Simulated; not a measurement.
Input

```yaml
crystal:
  lattice:
    - [3.5561454381, -2.1274589452, 0.0]
    - [3.5561454381, 2.1274589452, 0.0]
    - [0.0, 0.0, 8.7699814076]
  atoms:
    - { symbol: Br, position: [0.860817496, 0.139182504, 0.1157818232] }
    - { symbol: Br, position: [0.639182504, 0.360817496, 0.6157818232] }
    - { symbol: Br, position: [0.139182504, 0.860817496, 0.8842181768] }
    - { symbol: Br, position: [0.360817496, 0.639182504, 0.3842181768] }
hamiltonian:
  xc: r2scan
  pseudopotentials:
    kind: paw_fr
    paw:
      Br: "pseudopotentials/Br.paw"
basis:
  ecutwfc: 500
  fft_grid_basis: typed
kpoints:
  mp_grid: { grid: [7, 7, 3], shift: [0, 0, 0] }
magnetization:
  noncollinear: true
  spin_orbit: true
scf:
  occupations: { method: fermi_dirac, width: 0.05 }
```

Terminal output

```
Engine: dft, x86_64-unknown-linux-gnu
Pseudopotentials: kind: paw_fr
Pseudopotential: Br, paw_fr, valence charge 7, recommended cutoff 500 eV (meta_gga) 
Functional definition: r2SCAN
  parameter k0 = 0.174
  parameter k1 = 0.065
  parameter a1 = 4.9479
  exchange = r2scan_x(k0 = k0, k1 = k1, a1 = a1)
  correlation = r2scan_c
non-collinear run that drives no moment, with spin-orbit: no starting moment large enough to seed its density (crystal.atoms[].spin), no starting occupations that ask for one, no magnetisation constraint and no magnetic field, so the semilocal B_xc is pinned to zero
Crystal: 4 atoms, lattice volume = 132.700 Å³
Basis set: ecut = 500 eV, 3373 PW (Γ), exchange–correlation on 128×128×256 points (64 copies of the dense FFT grid, shifted against one another)
Bands: 36, of which v1, the nominal top of the filled ones, is band 28 counted from 1 (27 counted from 0)
Symmetry: 8 space group operations + 8 with time reversal
Magnetic group: BNS 64.470 (UNI 568), of the structure as read, at distance tolerance 5.1e-5 Å
k-points: 32 of 147
Projection manifold: j_resolved (fully-relativistic pseudo-atomic orbitals)
Non-local potential: Br, projectors of the file, l = 0: 2, l = 1: 4, l = 2: 4
PAW form: soft (Blöchl's): semilocal exchange-correlation on the pseudo side does not see the compensation charge
PAW frozen core: Br, regenerated for the run's functional (the file was generated under x = pbe(κ = 0.804, μ = 0.2195149727645171), c = pbe(β = 0.06672455060314922))
PAW one-centre angular grid: Br, 302 points (default); XC on 160 Gauss nodes
Initial density: superposition of atomic densities (chi_scale 0.1, normalization cell)
Initial wavefunctions: pseudopotential atomic-orbital guess
Functional: x = r2scan, c = r2scan; τ floored in thin density (d = 2e-4 eV/Å³)
SCF iter   1: F=—  HF=-11158.011516 eV  |F-HF|=—  |Δ(HF+E_count)|=         —  Δρ=3.60e-2  dr2=1.13e0  dr2_τ=6.26e-3  dr2_m=0.00e0 (ungated)  ethr=3.10e-3  |M|=0.00e0 ∫|m|=0.00e0 μB  |m|>n=0.0e0 m-floor=0.0e0 τ_xc=0.0e0  β_m=0.30  ⟨swp⟩=11.0  Hψ=3436  notcnv=0
spin=Noncollinear: Resta preconditioning applied to the charge; magnetization (m_x, m_y, m_z) channels mix plain (no charge-response kernel on spin).
SCF iter   2: F=—  HF=-11157.872841 eV  |F-HF|=—  |Δ(HF+E_count)|=   1.39e-1  Δρ=2.57e-2  dr2=5.81e-1  dr2_τ=9.83e-4  dr2_m=0.00e0 (ungated)  ethr=3.10e-3  |M|=0.00e0 ∫|m|=0.00e0 μB  |m|>n=0.0e0 m-floor=0.0e0 τ_xc=0.0e0  β_m=0.65  ⟨swp⟩=1.3  Hψ=713  notcnv=0  defer=48
SCF iter   3: F=—  HF=-11157.721582 eV  |F-HF|=—  |Δ(HF+E_count)|=   1.51e-1  Δρ=1.49e-3  dr2=2.22e-3  dr2_τ=5.47e-5  dr2_m=0.00e0 (ungated)  ethr=2.08e-3  |M|=0.00e0 ∫|m|=0.00e0 μB  |m|>n=0.0e0 m-floor=0.0e0 τ_xc=0.0e0  β_m=0.74  ⟨swp⟩=2.4  Hψ=1056  notcnv=0  defer=94
SCF iter   4: F=—  HF=-11157.722934 eV  |F-HF|=—  |Δ(HF+E_count)|=   1.35e-3  Δρ=5.00e-4  dr2=3.79e-4  dr2_τ=1.56e-6  dr2_m=0.00e0 (ungated)  ethr=7.94e-6  |M|=0.00e0 ∫|m|=0.00e0 μB  |m|>n=0.0e0 m-floor=0.0e0 τ_xc=0.0e0  β_m=0.87  ⟨swp⟩=2.5  Hψ=1154  notcnv=0  defer=72
SCF iter   5: F=—  HF=-11157.723238 eV  |F-HF|=—  |Δ(HF+E_count)|=   3.04e-4  Δρ=6.31e-5  dr2=6.79e-6  dr2_τ=2.22e-7  dr2_m=0.00e0 (ungated)  ethr=1.35e-6  |M|=0.00e0 ∫|m|=0.00e0 μB  |m|>n=0.0e0 m-floor=0.0e0 τ_xc=0.0e0  β_m=0.93  ⟨swp⟩=2.4  Hψ=983  notcnv=0  defer=72
SCF iter   6: F=—  HF=-11157.723366 eV  |F-HF|=—  |Δ(HF+E_count)|=   1.28e-4  Δρ=1.35e-5  dr2=2.40e-7  dr2_τ=1.97e-8  dr2_m=0.00e0 (ungated)  ethr=2.43e-8  |M|=0.00e0 ∫|m|=0.00e0 μB  |m|>n=0.0e0 m-floor=0.0e0 τ_xc=0.0e0  β_m=0.95  ⟨swp⟩=2.0  Hψ=906  notcnv=0  defer=72
SCF iter   7: F=-11157.723366 eV  HF=-11157.723366 eV  |F-HF|=1.44e-8  |Δ(HF+E_count)|=   2.26e-7  Δρ=2.58e-6  dr2=8.16e-9  dr2_τ=3.20e-10  dr2_m=0.00e0 (ungated)  ethr=3.57e-10  |M|=0.00e0 ∫|m|=0.00e0 μB  |m|>n=0.0e0 m-floor=0.0e0 τ_xc=0.0e0  ⟨swp⟩=2.9  Hψ=1389  notcnv=0
SCF 1 converged in 7 iterations: F = -11157.723366 eV  dr2 = 8.16e-9
SCF converged after 7 iterations
Magnetization: |M| = 0.0000 μB,  M = (+0.0000, +0.0000, +0.0000) μB
Absolute magnetization: 0.0000 μB (∫|m|)
  site 0: m = (+0.0000, +0.0000, +0.0000) μB, |m| = 0.0000 μB  (R = 0.97 Å)
  site 1: m = (+0.0000, +0.0000, +0.0000) μB, |m| = 0.0000 μB  (R = 0.97 Å)
  site 2: m = (+0.0000, +0.0000, +0.0000) μB, |m| = 0.0000 μB  (R = 0.97 Å)
  site 3: m = (+0.0000, +0.0000, +0.0000) μB, |m| = 0.0000 μB  (R = 0.97 Å)
Free energy (F): -11157.723366 eV
Harris-Foulkes:  -11157.723366 eV  (|F-HF|=1.44e-8)
Internal energy: -11157.723366 eV  (E = F + TS)
E sigma→0 (E₀):  -11157.723366 eV
Entropy (-TS):   -0.000000 eV (-0.000 meV/atom)
Fermi energy:    2.300998 eV
--- Per-component energies (eV) ---
  E_band       = -122.204555
  E_kinetic    = 528.445447
  E_local      = -926.116512  (includes V_loc(G=0)·N_el)
  E_nonlocal   = 279.671756
  E_hartree    = 233.428378
  E_xc         = -996.047503
  E_vxc        = -449.536561  (∫ρ·V_xc dr)
  E_paw        = -9068.691947  (= ΣΔE_a)
  E_vpaw       = -44.473568  (= ΣTr[D̂ρ^β])
  E_aug_tail   = -0.000000  (compensation charges beyond the density's cutoff)
  E_vtau       = 22.947297  (kinetic-family band-sum trace: ∫τ·v_τ [+ j·A + Jᵃ·Aᵃ] dr)
  E_ewald      = -1207.779708
  E_core_change = -0.633276  (= ΣΔE_core)
  E_smearing   = -0.000000  (= −TS)
  E_closure    = 0.000000  (closes the sum)
  Σ components = -11157.723366   (vs F -11157.723366, Δ=0.00e0)
```

Run time: the run behind this (4 atoms in its input) took 51 s (wall time) on one thread (processor not recorded). The program was a development build.
